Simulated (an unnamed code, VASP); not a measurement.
**Fe: VASP beside the unnamed code**

```
Fe
1.0
     0.00000    2.47172    2.47172
     2.47172    0.00000    2.47172
     2.47172    2.47172    0.00000
Fe
2
Direct
  0.12500 0.12500 0.12500
  0.87500 0.87500 0.87500
```

The cell was built by a generator and needn't be a form met in nature.

Alike in both runs: functional BLYP; k mesh 11 × 11 × 11; occupations fermi-dirac, width 0.1 eV; no spin polarisation.

The unnamed code relaxed the structure, and its values are those at the end. VASP's run is a single point on that final structure, the one shown.

```csv
,VASP,unnamed code
version,VASP 6.6.1,unnamed code
potentials or method,"VASP PAW PBE potentials, release 64 (Fe)","plane waves (420 eV) with PAW, scalar-relativistic"
plane-wave cutoff (eV),520,420
valence electrons in the cell,16,32
```

|  | VASP | unnamed code | unnamed code less VASP |
| --- | --- | --- | --- |
| pressure (GPa) | -0.9 | 0.0 | +0.88 |

The two sets of potentials don't hold the same shells in valence.

Caveats: the PAW data sets were made with another functional, which shifts forces and pressure a little (VASP); the run has no spin polarisation. Spin polarisation is off, so any magnetic state and its effect on volume and gap are missing.

How long it took:

|  | VASP | unnamed code |
| --- | --- | --- |
| wall time | not given | 8 s |
| run on | 1 core | 2 threads |
| processor | Intel Xeon Platinum 8375C (Ice Lake) | Intel Xeon Platinum 8259CL (Skylake/Cascade Lake) |
| launch command | `mpirun -np 1 vasp_std > vasp.out` | not recorded |

Each run was timed once on a host shared with other jobs, which can slow it. The unnamed code's time covers its whole relaxation, of 5 steps. The unnamed code was a development build. These times show the scale of the cost.
